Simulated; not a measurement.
**Pt(111) / 1 layer Al(111) / Pt(111): resistance against film thickness**

Wanted: interface resistance and thickness dependence for Pt(111) / 1 layer Al(111) / Pt(111).

Main program and level: unnamed code; plane-wave DFT, PBEsol, PAW files; ballistic transport by layer matching (Landauer), zero bias; PAW set soft_1, in the first sound run; inputs show where later runs differ.

### 1. The starting structure

The cell holds 9 atoms: 8 Pt and 1 Al. Its edges and angles: a = 2.773 Å, b = 2.773 Å, c = 20.604 Å, α = 90.0°, β = 90.0°, γ = 120.0°. It derives from Pt and Al. Regions: lead, 8 atoms (8 Pt); films, 1 atom (1 Al). The structure is stacked along c, and the current runs across the ab planes.

### 2. With 1 layer

The film is laid into the lead at the lead's in-plane lattice, and the cell closes on the lead's own image. The mesh across the current, 30×30, is finer than the density's, because channels open and close sharply across the zone. Energies from -1 to 1 eV in steps of 0.036 eV cover the slope of the Fermi function at 300 K, so the program can form a conductance.

input.yaml

```yaml
crystal:
  lattice:
    - [2.7731313745, 0.0, 0.0]
    - [-1.3865656872, 2.4016022183, 0.0]
    - [0.0, 0.0, 20.6039093348]
  atoms:
    - { symbol: Pt, position: [0.0, 0.0, 0.0549471522] }
    - { symbol: Pt, position: [0.3333333333, 0.6666666667, 0.1648414567] }
    - { symbol: Pt, position: [0.6666666667, 0.3333333333, 0.2747357612] }
    - { symbol: Pt, position: [0.0, 0.0, 0.3846300656] }
    - { symbol: Al, position: [0.3333333333, 0.6666666667, 0.5] }
    - { symbol: Pt, position: [0.6666666667, 0.3333333333, 0.6153699344] }
    - { symbol: Pt, position: [0.0, 0.0, 0.7252642388] }
    - { symbol: Pt, position: [0.3333333333, 0.6666666667, 0.8351585433] }
    - { symbol: Pt, position: [0.6666666667, 0.3333333333, 0.9450528478] }
kpoints:
  mp_grid: { grid: [15, 15, 2] }
hamiltonian:
  xc: pbesol
  pseudopotentials: { kind: paw, paw: { folder: soft_1 }, xc_functional: pbe }
scf:
  occupations: { method: fermi_dirac, width: 0.1 }
output:
  transmission: { leads: [[0, 1]], kmesh: [30, 30], e_range: [-1.0, 1.0], de: 0.036 }
  write_potential: true
  write_density: true
  volumetric_format: npy
  elf: true
```

Run with:

```sh
$ dft run input.yaml --threads 4 --pin off --max-ram 8192MiB --backend cpu --events-out ev --progress --plain --runs-dir out
```

Numbers of over 12 decimals in the logs are rounded to 6 here.

Output:

```text
Engine: dft, x86_64-unknown-linux-gnu
Pseudopotentials: kind: paw
Pseudopotential: Pt, paw, valence charge 18, recommended cutoff 420 eV (normal), soft_1/Pt.paw
Pseudopotential: Al, paw, valence charge 3, recommended cutoff 420 eV (normal), soft_1/Al.paw
Functional definition: PBEsol
  exchange = pbesol_x
  correlation = pbesol_c
Crystal: 9 atoms, lattice volume = 137.221 Å³
Basis set: ecut = 420 eV, 2697 PW (Γ)
Bands: 89, of which v1, the nominal top of the filled ones, is band 74 counted from 1 (73 counted from 0)
Symmetry: 12 space group operations
Space group: P-3m1 (ITA 164), of the structure as read, at distance tolerance 5.2e-5 Å
k-points: 54 of 450
Non-local potential: Pt, projectors of the file, l = 0: 3, l = 1: 2, l = 2: 2, l = 3: 1
Non-local potential: Al, projectors of the file, l = 0: 2, l = 1: 2, l = 2: 1
PAW form: soft (Blöchl's): semilocal exchange-correlation on the pseudo side does not see the compensation charge
PAW frozen core: Pt, regenerated for the run's functional, and the local potential with it (the file was generated under x = pbe(κ = 0.804, μ = 0.219515), c = pbe(β = 0.066725))
PAW frozen core: Al, regenerated for the run's functional, and the local potential with it (the file was generated under x = pbe(κ = 0.804, μ = 0.219515), c = pbe(β = 0.066725))
PAW one-centre angular grid: Pt, 590 points (default); XC on 64 Gauss nodes
PAW one-centre angular grid: Al, 110 points (default); XC on 64 Gauss nodes
Initial density: superposition of atomic densities (chi_scale 0.1, normalization cell, long waves of neutral atoms (reshape's long-wave potential 3.18 eV rms, cloud 2.57 Å wide))
Initial wavefunctions: pseudopotential atomic-orbital guess
Functional: x = pbesol(κ = 0.804, μ = 0.123457), c = pbesol(β = 0.046)
SCF iter   1: F=—  HF=-99613.889575 eV  |F-HF|=—  |Δ(HF+E_count)|=         —  Δρ=1.03e-1  dr2=5.96e1  ethr=3.10e-3  ⟨swp⟩=5.3  Hψ=15780  notcnv=0  defer=49
preconditioner: auto → Kerker (q_TF=auto, 2.760 Å⁻¹)  [metal: Δε(μ)=0.003 eV  Ē_g=8.053 eV  σ=0.100 eV  W_gap=0.01  n_scr=48 (ndim 8)  ℏωp=28.9 eV  f_vac=0.000  D(μ)=12.78/eV (n_scr^D=152)]
SCF iter   2: F=—  HF=-99610.120579 eV  |F-HF|=—  |Δ(HF+E_count)|=    3.77e0  Δρ=5.28e-2  dr2=2.05e1  ethr=3.10e-3  ⟨swp⟩=2.0  Hψ=8132  notcnv=0  defer=175
SCF iter   3: F=—  HF=-99608.782791 eV  |F-HF|=—  |Δ(HF+E_count)|=    1.34e0  Δρ=7.71e-3  dr2=3.60e-1  ethr=3.10e-3  ⟨swp⟩=2.4  Hψ=7521  notcnv=0  defer=178
SCF iter   4: F=—  HF=-99608.754308 eV  |F-HF|=—  |Δ(HF+E_count)|=   2.85e-2  Δρ=2.38e-3  dr2=1.56e-1  ethr=2.45e-4  ⟨swp⟩=1.3  Hψ=5539  notcnv=0  defer=163
SCF iter   5: F=—  HF=-99608.750884 eV  |F-HF|=—  |Δ(HF+E_count)|=   3.42e-3  Δρ=8.90e-4  dr2=1.53e-2  ethr=1.06e-4  ⟨swp⟩=1.0  Hψ=4622  notcnv=0  defer=163
SCF iter   6: F=—  HF=-99608.750379 eV  |F-HF|=—  |Δ(HF+E_count)|=   5.04e-4  Δρ=2.38e-4  dr2=5.87e-4  ethr=1.04e-5  ⟨swp⟩=1.0  Hψ=4603  notcnv=0  defer=163
SCF iter   7: F=—  HF=-99608.750366 eV  |F-HF|=—  |Δ(HF+E_count)|=   1.33e-5  Δρ=6.50e-5  dr2=6.86e-5  ethr=3.99e-7  ⟨swp⟩=1.0  Hψ=4604  notcnv=0  defer=163
SCF iter   8: F=—  HF=-99608.750361 eV  |F-HF|=—  |Δ(HF+E_count)|=   4.59e-6  Δρ=1.85e-5  dr2=7.29e-6  ethr=4.67e-8  ⟨swp⟩=1.0  Hψ=4638  notcnv=0  defer=163
SCF iter   9: F=—  HF=-99608.750361 eV  |F-HF|=—  |Δ(HF+E_count)|=   1.00e-7  Δρ=4.68e-6  dr2=3.14e-7  ethr=4.96e-9  ⟨swp⟩=1.0  Hψ=4603  notcnv=0  defer=163
SCF iter  10: F=-99608.750361 eV  HF=-99608.750361 eV  |F-HF|=5.26e-8  |Δ(HF+E_count)|=   7.47e-9  Δρ=1.47e-6  dr2=5.35e-8  ethr=6.80e-11  ⟨swp⟩=8.6  Hψ=12043  notcnv=0
SCF 1 converged in 10 iterations: F = -99608.750361 eV  dr2 = 5.35e-8
  greatest PAW one-centre occupation: 1.000 electrons in one spin orbital (limit 2), on the Pt atom at site 8 (counted from 0), in its partial waves of l = 0
transmission: 337 of 3367 steps passed
transmission: 674 of 3367 steps passed
[...]
transmission: 3367 of 3367 steps passed
SCF converged after 10 iterations
Free energy (F): -99608.750361 eV
Harris-Foulkes:  -99608.750361 eV  (|F-HF|=5.26e-8)
Internal energy: -99608.336641 eV  (E = F + TS)
E sigma→0 (E₀):  -99608.543501 eV
Entropy (-TS):   -0.413721 eV (-45.969 meV/atom)
Fermi energy:    21.381541 eV
--- Per-component energies (eV) ---
  E_band       = -1271.973366
  E_kinetic    = 4797.295351
  E_local      = -22476.060440  (includes V_loc(G=0)·N_el)
  E_nonlocal   = 1666.385049
  E_hartree    = 9750.308592
  E_xc         = -1886.067799
  E_vxc        = -2197.362044  (∫ρ·V_xc dr)
  E_paw        = -75223.292770  (= ΣΔE_a)
  E_vpaw       = -2562.874016  (= ΣTr[D̂ρ^β])
  E_aug_tail   = 0.009186  (compensation charges beyond the density's cutoff)
  E_ewald      = -16239.229200
  E_core_change = 2.315389  (= ΣΔE_core)
  E_smearing   = -0.413721  (= −TS)
  E_closure    = 0.000000  (closes the sum)
  Σ components = -99608.750361   (vs F -99608.750361, Δ=0.00e0)
--- Band table (eV; the first three rows and the last of 54) ---
  k-point 0: bands = [... 70 lower, 19.7883, 19.7883, 20.0605, 20.1177, 20.1177, 20.5731, 20.5731, 21.0081, ... 11 higher]
  k-point 1: bands = [... 70 lower, 19.7821, 19.7821, 20.1231, 20.1231, 20.4124, 20.5690, 20.5690, 21.0105, ... 11 higher]
  k-point 2: bands = [... 70 lower, 19.7535, 19.8700, 19.9249, 20.1504, 20.2752, 20.5867, 20.8060, 21.0223, ... 11 higher]
  k-point 53: bands = [... 70 lower, 21.1305, 21.1305, 21.7761, 21.7761, 23.1380, 25.5168, 25.5168, 25.6926, ... 11 higher]
--- Transmission ---
  basis      : 61 plane waves across, 37 finite elements along
  points     : 91, standing for a mesh of 30 x 30
  filling    : by the input's occupations and mesh, since the crystals that have channels conduct as metals do. If one of these is a semiconductor, that mesh has misplaced its level
  energies   : 56 from -1.000000 to 0.980000 eV about the Fermi level, 0.036000 eV apart; the leads are filled to 0.000000 eV, and channels, transmission and decay are at 0.008000 eV
  crystal 0  : Pt1, at the sites [0, 1], period 2.2643 Å, over 18.11 Å; its Hamiltonian steps by up to 9.2 meV
    offset         : up to 0.0000 Å between an atom of the period and one for which it stands
    filled         : 18.0 meV over the level at which it is neutral
    channels       : 1.705556e0 a spin
    conductance    : 2.0145e15 S/m² at 300 K; may be off by some 0.0 % by where its bands' edges are placed, 2.8 % from the k-mesh, 2.7 % from the distance to neutral
    slowest decay  : 0.0032 /Å at (0.3667, 0.2667)
  junction   : crystal 0 to crystal 0, 0.70 to 19.04 Å
    transmission   : 7.164650e-1 a spin
    conductance    : 8.2920e14 S/m² at 300 K (8.3683e14 on every other point, 8.2652e14 on every other energy)
    error estimate : 0.3 % from the energy spacing and 0.8 % from band edges of the leads and from resonances (wavevectors taken as independent; lower de), 2.9 % from the k-mesh, 5.3 % from the steps of its leads' Hamiltonians or their offsets (lay more layers), 0.7 % from the distance to neutral
    resistance     : 7.0962e-4 Ω µm² beyond half of each lead's own
```

It took 84 s on 4 threads of INTEL XEON PLATINUM 8581C at 2.10GHz (Emerald Rapids), shared host; peak memory 0.88 GiB.

Numbers from this step:

```yaml
free_energy: -99608.7504 eV
energy_at_zero_smearing: -99608.5435 eV
fermi_energy: 21.38 eV
cell_area: 6.660 Å²
step_of_the_lead_s_potential: 9.2 meV
ballistic_conductance_of_the_lead: 2.01e15 S/m²
estimated_errors_of_the_lead_s_conductance: 0, 2.8, 2.7 % (band edges, k-mesh, distance from neutral)
lead_conductance_per_cell: 1.732 G₀
conductance_of_the_junction: 8.29e14 S/m²
junction_conductance_per_cell: 0.7127 G₀
estimated_errors_of_the_junction_s_conductance: 0.3, 0.8, 2.9, 5.3, 0.7 % (energy step, band edges, k-mesh, leads' steps, distance from neutral)
area_resistance_that_the_stack_adds_contact_term_taken_off_spin_by_spin: 0.7096 fΩ m²
```

Per spin. Transmission, zone mean against energy, zero at the Fermi level:

```
energy (eV)  transmission, zone mean
     -1.000                    0.467
     -0.892                    0.467
     -0.856                    0.486
     -0.820                    0.470
     -0.712                    0.458
     -0.640                    0.467
     -0.532                    0.514
     -0.496                    0.516
     -0.424                    0.483
     -0.352                    0.515
     -0.244                    0.625
     -0.136                    0.732
     -0.100                    0.733
     -0.064                    0.713
      0.008                    0.716
      0.044                    0.675
      0.116                    0.715
      0.224                    0.679
      0.332                    0.602
      0.404                    0.578
      0.512                    0.555
      0.620                    0.574
      0.692                    0.577
      0.800                    0.586
      0.872                    0.584
      0.980                    0.587
```

Per spin. Open channels, zone mean, lead against energy, zero at the Fermi level:

energy (eV), open channels, zone mean, lead and a bar from the least value:
```
   -1.000       1.58 ####################
   -0.964       1.55 ###################
   -0.892       1.52 ###################
   -0.856       1.57 ####################
   -0.784       1.60 ####################
   -0.748       1.61 #####################
   -0.676       1.62 #####################
   -0.640       1.65 #####################
   -0.568       1.71 #######################
   -0.532       1.76 ########################
   -0.460       1.72 #######################
   -0.424       1.72 #######################
   -0.352       1.80 #########################
   -0.316       1.84 #########################
   -0.244       2.00 #############################
   -0.208       2.05 ##############################
   -0.136       2.06 ##############################
   -0.100       1.96 ############################
   -0.028       1.79 ########################
    0.008       1.71 #######################
    0.080       1.50 ##################
    0.116       1.42 #################
    0.188       1.22 #############
    0.224       1.18 ############
    0.296       1.06 #########
    0.332       0.96 #######
    0.404       0.88 #####
    0.440       0.88 #####
    0.512       0.62 
    0.548       0.64 
    0.620       0.66 #
    0.656       0.67 #
    0.728       0.70 ##
    0.764       0.75 ###
    0.836       0.71 ##
    0.872       0.68 #
    0.944       0.68 #
    0.980       0.70 ##
```

Transmission over k1 and k2. At 0.0080 eV from the Fermi level.

Values, 12 rows by 16 columns, each cell a mean:
```
0.54 0.81 0.88 0.88 0.79 0.78 0.85 0.70 0.77 0.37 0.27 0.33 0.36 0.30 0.25 0.18
0.90 0.88 0.95 0.94 0.84 0.82 0.96 0.95 1.00 0.80 0.76 0.34 0.03 0.00 0.05 0.36
1.03 0.77 0.94 0.94 0.94 0.94 0.94 0.93 0.94 0.95 0.82 0.91 0.59 0.07 0.02 0.44
0.99 0.55 0.86 0.95 0.92 0.88 0.86 0.86 0.90 0.93 0.91 0.62 0.86 0.69 0.19 0.39
0.83 0.80 0.97 0.95 0.91 0.83 0.68 0.59 0.69 0.84 0.92 0.96 0.93 0.85 0.68 0.23
0.45 1.00 0.97 0.94 0.92 0.84 0.64 0.31 0.24 0.60 0.82 0.91 0.94 0.93 0.96 0.60
0.39 0.51 0.87 0.93 0.94 0.91 0.81 0.58 0.36 0.48 0.73 0.88 0.93 0.95 0.92 0.69
0.66 0.24 0.76 0.88 0.77 0.96 0.93 0.85 0.76 0.73 0.79 0.88 0.94 0.97 0.76 0.88
0.87 0.16 0.17 0.68 0.89 0.64 0.97 0.93 0.92 0.90 0.91 0.92 0.93 0.96 0.58 0.94
0.83 0.11 0.00 0.07 0.51 0.90 0.86 0.92 0.95 0.94 0.96 0.95 0.94 0.95 0.89 0.90
0.59 0.15 0.06 0.02 0.09 0.28 0.64 0.78 1.04 0.87 0.80 0.59 0.84 0.87 1.00 0.81
0.30 0.36 0.61 0.69 0.73 0.62 0.46 0.34 0.58 0.70 0.90 0.97 0.99 0.92 0.83 0.51
```
Columns: k1 (b1) from -0.5 to 0.467; rows upwards: k2 (b2) from -0.5 to 0.467.

Open channels over k1 and k2. At 0.0080 eV from the Fermi level.

Ten even steps from '0' (0.00) to '9' (3.00), each cell a mean:
```
997655679776556996335569665335
668865686666558966533364445333
663976663333667794655360001535
664666664333366666466664100366
668666666333346666668668520368
699333666633336666334897665567
669333335664336663333377664336
667533333466536663333337666334
663663333335534653333346645644
864866644444366643444466666668
599966666666566665666666667999
996686666555535666355555666956
644654664333335644553333446636
633365663333336653665333333666
663356685333336663356643333396
665556669733356663334665533398
696303697786666663333366666697
666300156666566666333356666656
664500016466548666533336666836
633353336333566995564447658976
843346686443368964468898644688
595566676665569596666676666669
```
Columns: k1 (b1) from -0.5 to 0.467; rows upwards: k2 (b2) from -0.5 to 0.467.

ELF in the ca plane at fractional y = 0.667, with atoms of Pt and Al within 0.2 Å of it. It is the smooth field of the valence electrons, not physical close to the nuclei.

Ten even steps from '0' (0.08) to '9' (0.60), each cell a mean:
```
66432333323566433456644689975446653335664223
66432333323566433456544689975446653335664223
54333455433355432345445787776444543234543334
33334798743333322233345741157533332123333358
33335999843333211133346501026533321112333369
33335899843333211133346502026533321112333369
33334899743333221233345730157533332123333358
54333566433344332344445777776434443234543335
```
Columns run along c (16.0 Å, from fractional 0.05 to 0.83 of the cell), rows up along a (2.8 Å). Atoms in or near the plane, at fractional coordinates: Pt at (0.16, 0.33), Al at (0.50, 0.33).

Electrostatic potential energy in the ca plane at fractional y = 0.667, with atoms of Pt and Al within 0.2 Å of it. With pseudopotentials it is smooth inside the atoms' cores, unlike the true potential.

Ten even steps from '0' (-38 eV) to '9' (24 eV), each cell a mean:
```
45899999999744799754689998999985468985458999
45899989999744789854689998999985468986458999
67899756899866899876899987789987679997679997
89997200489988999998999867778999899999899972
99995000169999999999999779978999999999999840
99995000169999999999999779978999999999999840
89997200389999999998999877778999999999899961
67899745799877899876899977789997789997679986
```
Columns run along c (16.0 Å, from fractional 0.05 to 0.83 of the cell; values clipped at the 3rd and 97th percentile), rows up along a (2.8 Å). Atoms in or near the plane, at fractional coordinates: Pt at (0.16, 0.33), Al at (0.50, 0.33).

Valence density in the ca plane at fractional y = 0.667, with atoms of Pt and Al within 0.2 Å of it. It is the smooth field of the valence electrons, not physical close to the nuclei.

Ten steps, logarithmic in the rise over the least value, from '0' (0 e/Å³) to '9' (10 e/Å³), each cell a mean:
```
65422233223466433456532111111245653335654223
65422233223466433456532111111245653335654223
54323455432355422345432111111234543234543234
33224788642233221233321111111223332123332357
22235899852222211122221100011122221112222369
22235899852222211122221100011122221112222369
33234788742233221233321110111223322123332357
54323566432344322345432111111234443234543235
```
Columns run along c (16.0 Å, from fractional 0.05 to 0.83 of the cell), rows up along a (2.8 Å). Atoms in or near the plane, at fractional coordinates: Pt at (0.16, 0.33), Al at (0.50, 0.33).

The lead's potential steps by 9.2 meV from period to period, small in itself. The program estimates the junction's conductance to 2.9 % from the k-mesh, 0.7 % from the leads' distance from neutral and 5.3 % from their steps.

By hand: 1/G − 1/G_lead = 1/0.8292 − 1/2.014 = 0.710 fΩ m² with G in 10¹⁵ S/m².

(Part 1 of 3 ends here.)

[Logs are printed without paths, hosts, clocks, repeated set-up lines and the standing remarks that a program may print on its own settings, such as how far it seeks lower states.]

[Hosts, paths, dates, database ids (printed as entryN), source tags and the programs' standing remarks are cut or masked in the printed files.]
